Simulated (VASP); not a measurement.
# EuS (Pm-3m) in VASP: relaxation of cell and atoms with PBE+U

Aim: the relaxation of cell and atoms of EuS with PBE+U.

All numbers are computed with VASP 6.6.1; they aren't measurements. Logs are shortened: lines on timing, memory, paths and dates and some standing lists are left out, and cuts for length are marked.

## Step 1: Starting point

Symmetry: Pm-3m, No. 221, cubic system. Conventional cell: a = 3.650 Å, b = 3.650 Å, c = 3.650 Å, α = 90.00°, β = 90.00°, γ = 90.00°. Around Eu (site symmetry m-3m) lie 8 S at 3.16 Å. S (site symmetry m-3m) has 8 Eu at 3.16 Å as nearest neighbours.

The cell was built by a generator and needn't be a form met in nature.

## Step 2: Relaxation of cell and atoms, PBE+U, collinear spin, ferromagnetic start

Input file INCAR:

```
PREC = Accurate ; ENCUT = 600
EDIFF = 1E-7 ; ISMEAR = 0
SIGMA = 0.02 ; LREAL = F
LASPH = T ; NELM = 100
ALGO = Normal ; ISIF = 3
LWAVE = F ; LCHARG = F
ISPIN = 2 ; MAGMOM = 7 0
LORBIT = 11 ; LMAXMIX = 6
LDAU = T ; LDAUTYPE = 2
LDAUL = 3 -1 ; LDAUU = 6 0
LDAUJ = 0 0 ; LDAUPRINT = 1
GGA = PE ; IBRION = 2
NSW = 80 ; EDIFFG = -0.004
```

Input file KPOINTS:

```
regular mesh
0
Gamma
  8 8 8
```

Input file POSCAR:

```
EuS
1.0
    3.6498096200      0.0000000000      0.0000000000
    0.0000000000      3.6498096200      0.0000000000
    0.0000000000      0.0000000000      3.6498096200
Eu S
1 1
Direct
    0.0000000000      0.0000000000      0.0000000000
    0.5000000000      0.5000000000      0.5000000000
```

Potentials or basis: VASP PAW PBE potentials, release 64 (Eu, S).

Command:

```console
$ cat potpaw_PBE.64/Eu/POTCAR potpaw_PBE.64/S/POTCAR > POTCAR
$ mpirun -np 1 vasp_std > vasp.out
```

OUTCAR:

```text
PREC = Accurate
   ENCUT = 600
   EDIFF = 1E-7
   ISMEAR = 0
   LREAL = F
   LASPH = T
   NELM = 100
   ISIF = 3
   ISPIN = 2
   LORBIT = 11
   GGA = PE
   IBRION = 2
   NSW = 80
   EDIFFG = -0.004

 ion  position               nearest neighbor table
   1  0.000  0.000  0.000-   2 3.16   2 3.16   2 3.16   2 3.16   2 3.16   2 3.16   2 3.16   2 3.16

   2  0.500  0.500  0.500-   1 3.16   1 3.16   1 3.16   1 3.16   1 3.16   1 3.16   1 3.16   1 3.16

  LATTYP: Found a simple cubic cell.
 ALAT       =     3.6498096200

  Lattice vectors:

 A1 = (   3.6498096200,   0.0000000000,   0.0000000000)
 A2 = (   0.0000000000,   3.6498096200,   0.0000000000)
 A3 = (   0.0000000000,   0.0000000000,   3.6498096200)

Analysis of symmetry for initial positions (statically):
=====================================================================
 Subroutine PRICEL returns:
 Original cell was already a primitive cell.

 Routine SETGRP: Setting up the symmetry group for a
 simple cubic supercell.

 Subroutine GETGRP returns: Found 48 space group operations
 (whereof 48 operations were pure point group operations)
 out of a pool of 48 trial point group operations.

The static configuration has the point symmetry O_h .

Analysis of symmetry for dynamics (positions and initial velocities):
=====================================================================
 Subroutine PRICEL returns:
 Original cell was already a primitive cell.

 Routine SETGRP: Setting up the symmetry group for a
 simple cubic supercell.

 Subroutine GETGRP returns: Found 48 space group operations
 (whereof 48 operations were pure point group operations)
 out of a pool of 48 trial point group operations.

The dynamic configuration has the point symmetry O_h .

Analysis of structural, dynamic, and magnetic symmetry:
=====================================================================
 Subroutine PRICEL returns:
 Original cell was already a primitive cell.

 Routine SETGRP: Setting up the symmetry group for a
 simple cubic supercell.

 Subroutine GETGRP returns: Found 48 space group operations
 (whereof 48 operations were pure point group operations)
 out of a pool of 48 trial point group operations.

The overall configuration has the point symmetry O_h .

 Subroutine INISYM returns: Found 48 space group operations
 (whereof 48 operations are pure point group operations),
 and found     1 'primitive' translations

----------------------------------------------------------------------------------------

                                     Primitive cell

  volume of cell :      48.6195
[... 115 lines left out ...]
   angular momentum for each species LDAUL =     3   -1
   U (eV)           for each species LDAUU =   6.0  0.0
   J (eV)           for each species LDAUJ =   0.0  0.0
   GGA     = PE    functional components
   LHFCALC =     F    Hartree Fock is set to
   AEXX    =    0.0000 exact exchange contribution
   IVDW    =     0    specifies the selected vdW correction
   LEPSILON=     F    determine dielectric tensor
   LRPA    =     F    only Hartree local field effects (RPA)
 conjugate gradient relaxation of ions
 spin polarized calculation
 Gauss-broadening in eV      SIGMA  =   0.02
  energy-cutoff  :      600.00
  volume of cell :       48.62
 maximum number of plane-waves:      1647
 NGX is ok and might be reduce to    30
   NGX = 15   NGY = 15   NGZ = 15

--------------------------------------- Ionic step        1  -------------------------------------------

 number of electron      23.0000008 magnetization       7.0000010

 Free energy of the ion-electron system (eV)
  ---------------------------------------------------
  ext. energy  EPLUGINS =         0.00000000
  ---------------------------------------------------
  free energy    TOTEN  =       -18.54489099 eV

  energy without entropy =      -18.54489099  energy(sigma->0) =      -18.54489099

------------------------ aborting loop because EDIFF is reached ----------------------------------------

  FORCE on cell =-STRESS in cart. coord.  units (eV):
  Direction    XX          YY          ZZ          XY          YZ          ZX
  --------------------------------------------------------------------------------------
  -------------------------------------------------------------------------------------
  Total       -0.1331426     -0.1331426     -0.1331426     -0.0000000      0.0000000     -0.0000000
  in kB       -4.3874973     -4.3874973     -4.3874973     -0.0000000      0.0000000     -0.0000000
  external PRESSURE =      -4.3874973 kB  Pullay stress =       0.0000000 kB
[... 53 lines left out ...]
  FREE ENERGIE OF THE ION-ELECTRON SYSTEM (eV)
  ---------------------------------------------------
  free  energy   TOTEN  =       -18.5455070224 eV

  energy  without entropy=      -18.5455070224  energy(sigma->0) =      -18.54550702

atom =   1  type =  1  l = 3

 onsite density matrix

spin component  1

  0.9759  0.0000 -0.0024  0.0000  0.0000 -0.0000  0.0000
  0.0000  0.9838  0.0000 -0.0000 -0.0000 -0.0000 -0.0000
 -0.0024  0.0000  0.9772  0.0000 -0.0000  0.0000  0.0000
  0.0000 -0.0000  0.0000  0.9741  0.0000 -0.0000 -0.0000
  0.0000 -0.0000 -0.0000  0.0000  0.9772 -0.0000  0.0024
 -0.0000 -0.0000  0.0000 -0.0000 -0.0000  0.9791 -0.0000
  0.0000 -0.0000  0.0000 -0.0000  0.0024 -0.0000  0.9759

spin component  2

  0.0009  0.0000  0.0001 -0.0000  0.0000  0.0000  0.0000
  0.0000  0.0040  0.0000 -0.0000 -0.0000 -0.0000 -0.0000
  0.0001  0.0000  0.0009  0.0000  0.0000  0.0000 -0.0000
 -0.0000 -0.0000  0.0000  0.0010 -0.0000 -0.0000 -0.0000
  0.0000 -0.0000  0.0000 -0.0000  0.0009 -0.0000 -0.0001
  0.0000 -0.0000  0.0000 -0.0000 -0.0000  0.0008  0.0000
  0.0000 -0.0000 -0.0000 -0.0000 -0.0001  0.0000  0.0009

 occupancies and eigenvectors

  o =  0.0008  v =  0.0000  0.0000  0.0000  0.0000  0.0000  0.0000  0.0000 -0.6124  0.0000  0.7906 -0.0000  0.0018 -0.0031  0.0014      0.0000  0.0000  0.0000  0.0000  0.0000  0.0000  0.0000  0.0000  0.0000  0.0000  0.0000  0.0000  0.0000  0.0000
  o =  0.0008  v =  0.0000  0.0000  0.0000  0.0000  0.0000  0.0000  0.0000 -0.0019  0.0000  0.0025  0.0000  0.0015  1.0000  0.0012      0.0000  0.0000  0.0000  0.0000  0.0000  0.0000  0.0000  0.0000  0.0000  0.0000  0.0000  0.0000  0.0000  0.0000
  o =  0.0008  v =  0.0000  0.0000  0.0000  0.0000  0.0000  0.0000  0.0000  0.0014  0.0000 -0.0019  0.0000  0.7906 -0.0019  0.6124      0.0000  0.0000  0.0000  0.0000  0.0000  0.0000  0.0000  0.0000  0.0000  0.0000  0.0000  0.0000  0.0000  0.0000
  o =  0.0010  v =  0.0000  0.0000  0.0000  0.0000  0.0000  0.0000  0.0000 -0.0003 -0.0000 -0.0002 -1.0000 -0.0003  0.0000  0.0004      0.0000  0.0000  0.0000  0.0000  0.0000  0.0000  0.0000  0.0000  0.0000  0.0000  0.0000  0.0000  0.0000  0.0000
  o =  0.0010  v =  0.0000  0.0000  0.0000  0.0000  0.0000  0.0000  0.0000 -0.0037  0.0000 -0.0028  0.0005 -0.6124  0.0000  0.7906      0.0000  0.0000  0.0000  0.0000  0.0000  0.0000  0.0000  0.0000  0.0000  0.0000  0.0000  0.0000  0.0000  0.0000
  o =  0.0010  v =  0.0000  0.0000  0.0000  0.0000  0.0000  0.0000  0.0000  0.7906 -0.0000  0.6124 -0.0003 -0.0028  0.0000  0.0037      0.0000  0.0000  0.0000  0.0000  0.0000  0.0000  0.0000  0.0000  0.0000  0.0000  0.0000  0.0000  0.0000  0.0000
  o =  0.0040  v =  0.0000  0.0000  0.0000  0.0000  0.0000  0.0000  0.0000  0.0000  1.0000  0.0000 -0.0000 -0.0000 -0.0000 -0.0000      0.0000  0.0000  0.0000  0.0000  0.0000  0.0000  0.0000  0.0000  0.0000  0.0000  0.0000  0.0000  0.0000  0.0000
  o =  0.9741  v = -0.0001  0.0000 -0.0001 -0.0112 -0.6123  0.0000  0.7905  0.0000  0.0000  0.0000  0.0000  0.0000  0.0000  0.0000      0.0000  0.0000  0.0000  0.0000  0.0000  0.0000  0.0000  0.0000  0.0000  0.0000  0.0000  0.0000  0.0000  0.0000
  o =  0.9741  v =  0.0019  0.0000  0.0015 -0.9999  0.0068  0.0000 -0.0088  0.0000  0.0000  0.0000  0.0000  0.0000  0.0000  0.0000      0.0000  0.0000  0.0000  0.0000  0.0000  0.0000  0.0000  0.0000  0.0000  0.0000  0.0000  0.0000  0.0000  0.0000
  o =  0.9741  v =  0.7906  0.0000  0.6124  0.0024 -0.0001 -0.0000  0.0001  0.0000  0.0000  0.0000  0.0000  0.0000  0.0000  0.0000      0.0000  0.0000  0.0000  0.0000  0.0000  0.0000  0.0000  0.0000  0.0000  0.0000  0.0000  0.0000  0.0000  0.0000
  o =  0.9791  v =  0.0002 -0.0000 -0.0002  0.0000 -0.7798  0.1647 -0.6040  0.0000  0.0000  0.0000  0.0000  0.0000  0.0000  0.0000      0.0000  0.0000  0.0000  0.0000  0.0000  0.0000  0.0000  0.0000  0.0000  0.0000  0.0000  0.0000  0.0000  0.0000
  o =  0.9791  v =  0.6124 -0.0000 -0.7906 -0.0000  0.0001 -0.0008  0.0001  0.0000  0.0000  0.0000  0.0000  0.0000  0.0000  0.0000      0.0000  0.0000  0.0000  0.0000  0.0000  0.0000  0.0000  0.0000  0.0000  0.0000  0.0000  0.0000  0.0000  0.0000
  o =  0.9791  v = -0.0005 -0.0000  0.0006 -0.0000 -0.1302 -0.9863 -0.1008  0.0000  0.0000  0.0000  0.0000  0.0000  0.0000  0.0000      0.0000  0.0000  0.0000  0.0000  0.0000  0.0000  0.0000  0.0000  0.0000  0.0000  0.0000  0.0000  0.0000  0.0000
  o =  0.9838  v = -0.0000 -1.0000  0.0000 -0.0000  0.0000  0.0000  0.0000  0.0000  0.0000  0.0000  0.0000  0.0000  0.0000  0.0000      0.0000  0.0000  0.0000  0.0000  0.0000  0.0000  0.0000  0.0000  0.0000  0.0000  0.0000  0.0000  0.0000  0.0000

--------------------------------------- Ionic step        3  -------------------------------------------

 number of electron      23.0000009 magnetization       7.0000011

 Free energy of the ion-electron system (eV)
  ---------------------------------------------------
  ext. energy  EPLUGINS =         0.00000000
  ---------------------------------------------------
  free energy    TOTEN  =       -18.54551236 eV

  energy without entropy =      -18.54551236  energy(sigma->0) =      -18.54551236

 E-fermi :   4.1657     XC(G=0): -10.1159

 val. band max:        4.0040564886   @ k =   0.5000   0.5000   0.0000
 cond. band min:       4.4582465022   @ k =   0.0000   0.0000   0.0000
 fundamental gap:      0.4541900137
 Fermi energy:         4.1656513714

 spin component 1

 k-point     1 :       0.0000    0.0000    0.0000
  band No.  band energies     occupation
      1     -36.1071      1.00000
      2     -14.8658      1.00000
      3     -14.8658      1.00000
      4     -14.8658      1.00000
      5      -8.4991      1.00000
      6       2.3770      1.00000
[... 1080 lines left out ...]
  FREE ENERGIE OF THE ION-ELECTRON SYSTEM (eV)
  ---------------------------------------------------
  free  energy   TOTEN  =       -18.5455123565 eV

  energy  without entropy=      -18.5455123565  energy(sigma->0) =      -18.54551236

 reached required accuracy - stopping structural energy minimisation

 total charge

# of ion       s       p       d       f       tot
--------------------------------------------------
    1        2.029   5.778   0.230   6.845  14.882
    2        1.321   2.423   0.000   0.000   3.744
--------------------------------------------------
tot          3.350   8.201   0.230   6.845  18.625

 magnetization (x)

# of ion       s       p       d       f       tot
--------------------------------------------------
    1       -0.014  -0.117   0.044   6.827   6.741
    2       -0.003  -0.054   0.000   0.000  -0.057
--------------------------------------------------
tot         -0.017  -0.170   0.044   6.827   6.684
```

It took 2.9 min on 1 thread of AMD EPYC 7R13 (Zen 3), shared host; peak memory 0.21 GiB.

What came out:

| Item | Value |
| --- | --- |
| Free energy | -18.5455 eV |
| Relaxed volume | 24.09 Å³/atom |
| Relaxed cell | a = 3.639 Å, b = 3.639 Å, c = 3.639 Å, α = 90.00°, β = 90.00°, γ = 90.00° |
| Space group after relaxing (to 0.05 Å) | Pm-3m (No. 221) |
| Energy gained by relaxing | 0.3 meV/atom |
| Ionic steps | 3 |
| Pressure after relaxing | 0.0 GPa |
| Band gap on the k mesh | 0.45 eV, indirect (least direct gap 0.64 eV) |
| Net moment | 7.00 μB per cell |
| Site moments | Eu +6.74; S -0.06 μB |
| Valence electrons inside the program's atomic spheres | Eu 14.88; S 3.74 |

The path:
```csv
step,energy change (eV),largest force (eV/Å),pressure (GPa),volume (Å³)
1,0.0000,0.0000,-0.44,48.62
2,-0.0006,0.0000,0.04,48.15
3,-0.0006,0.0000,-0.03,48.19
```

Final structure:
```cif
data_structure
_symmetry_space_group_name_H-M 'P 1'
_symmetry_Int_Tables_number 1
_cell_length_a 3.6390
_cell_length_b 3.6390
_cell_length_c 3.6390
_cell_angle_alpha 90.000
_cell_angle_beta 90.000
_cell_angle_gamma 90.000
_cell_volume 48.19
loop_
_atom_site_label
_atom_site_type_symbol
_atom_site_fract_x
_atom_site_fract_y
_atom_site_fract_z
_atom_site_occupancy
Eu1 Eu 0.00000 0.00000 0.00000 1
S1 S 0.50000 0.50000 0.50000 1
```

Levels at points of the mesh, in eV from the valence-band top:
Spin up:
| k point | band 12 | band 13 | band 14 | band 15 | band 16 | band 17 | band 18 | band 19 |
| --- | --- | --- | --- | --- | --- | --- | --- | --- |
| (0.00, 0.00, 0.00) | -1.02 | -0.37 | -0.37 | -0.37 | 0.45 | 0.45 | 2.22 | 5.48 |
| (0.50, 0.00, 0.00) | -1.07 | -1.06 | -0.94 | -0.94 | 1.54 | 5.32 | 5.84 | 6.16 |
| (0.50, 0.50, 0.00) | -0.95 | -0.95 | -0.92 | 0.00 | 0.64 | 2.76 | 3.36 | 3.36 |
| (0.50, 0.50, 0.50) | -0.99 | -0.98 | -0.98 | -0.98 | 5.66 | 5.66 | 5.66 | 6.82 |
Spin down:
| k point | band 4 | band 5 | band 6 | band 7 | band 8 | band 9 | band 10 | band 11 | band 12 | band 13 |
| --- | --- | --- | --- | --- | --- | --- | --- | --- | --- | --- |
| (0.00, 0.00, 0.00) | -16.57 | -12.52 | -1.06 | -1.06 | -1.06 | 1.14 | 1.14 | 2.82 | 6.50 | 6.50 |
| (0.50, 0.00, 0.00) | -16.49 | -11.49 | -4.51 | -1.52 | -1.52 | 2.45 | 5.66 | 6.13 | 6.29 | 7.21 |
| (0.50, 0.50, 0.00) | -16.43 | -11.74 | -2.85 | -2.85 | -0.73 | 1.36 | 3.36 | 4.13 | 4.13 | 8.65 |
| (0.50, 0.50, 0.50) | -16.99 | -11.23 | -3.87 | -3.87 | -3.87 | 6.20 | 6.20 | 6.20 | 7.66 | 7.66 |

Eigenvalues of the final occupation matrices:
```csv
site,spin,trace,eigenvalues
site 1 f,1,6.84,0.97 0.97 0.97 0.98 0.98 0.98 0.98
site 1 f,2,0.01,0.00 0.00 0.00 0.00 0.00 0.00 0.00
```

Caveat: spin-orbit coupling is left out, which moves the levels of the heavy elements; a cell with one magnetic atom can't hold antiferromagnetic order, which such compounds often take.
